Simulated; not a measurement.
# Structure relaxation of Ti3Sb2

The calculation used DFT PBE, scalar-relativistic, plane waves, PAW. Cutoff 420 eV, Γ-centred k mesh, Gaussian smearing, no spin polarisation in the final step.

The start puts Ti3Sb2 on the sites of a reported Mg3P2 cell (Pn-3m, No. 224), with Sb in place of P, Ti in place of Mg, at a guessed volume.

```
Ti Sb
1.0
     6.10821    0.00000    0.00000
     0.00000    6.10821    0.00000
     0.00000    0.00000    6.10821
Ti Sb
6 4
Direct
  0.00000 0.50000 0.50000
  0.00000 0.50000 0.00000
  0.50000 0.00000 0.50000
  0.00000 0.00000 0.50000
  0.50000 0.00000 0.00000
  0.50000 0.50000 0.00000
  0.25000 0.25000 0.25000
  0.25000 0.75000 0.75000
  0.75000 0.75000 0.25000
  0.75000 0.25000 0.75000
```

Cell and atoms relax at zero pressure; the relaxation can't lower the symmetry of the start. After a coarse first stage the cell is made exact in the group found at 0.06 Å.

Formation energies are uncorrected and refer to the elements' standard structures at the same level.

Q: Describe the relaxed structure.

A: It keeps Pn-3m (No. 224). Conventional cell: a = 6.305 Å. Around Ti lie 4 Sb at 2.73 Å and 4 Ti at 3.15 Å; around Sb lie 6 Ti at 2.73 Å.

```xyz
10
Lattice="6.3048 0.0000 0.0000 0.0000 6.3048 0.0000 0.0000 0.0000 6.3048" Properties=species:S:1:pos:R:3 pbc="T T T"
Ti    0.0000    3.1524    3.1524
Ti    0.0000    3.1524    0.0000
Ti    3.1524    0.0000    3.1524
Ti    0.0000    0.0000    3.1524
Ti    3.1524    0.0000    0.0000
Ti    3.1524    3.1524    0.0000
Sb    1.5762    1.5762    1.5762
Sb    1.5762    4.7286    4.7286
Sb    4.7286    4.7286    1.5762
Sb    4.7286    1.5762    4.7286
```

Q: What are its volume, energy, density and gap?

A: The volume per atom is 25.06 Å³, the density is 5.13 g/cm³ and the energy over the elements is 0.00 eV/atom. The gap on the 6×6×6 mesh is 0 eV (a metal).

The final run used a 6×6×6 mesh on its 10-atom cell and 0.10 eV smearing. For metals, differences of a few meV/atom aren't resolved. Spin–orbit coupling is left out. A structure relaxed within its symmetry needn't be a true minimum.

Cost: 3 runs of about 3.2 core-minutes in all, on AMD EPYC 7R43 (Zen 3) (shared hosts).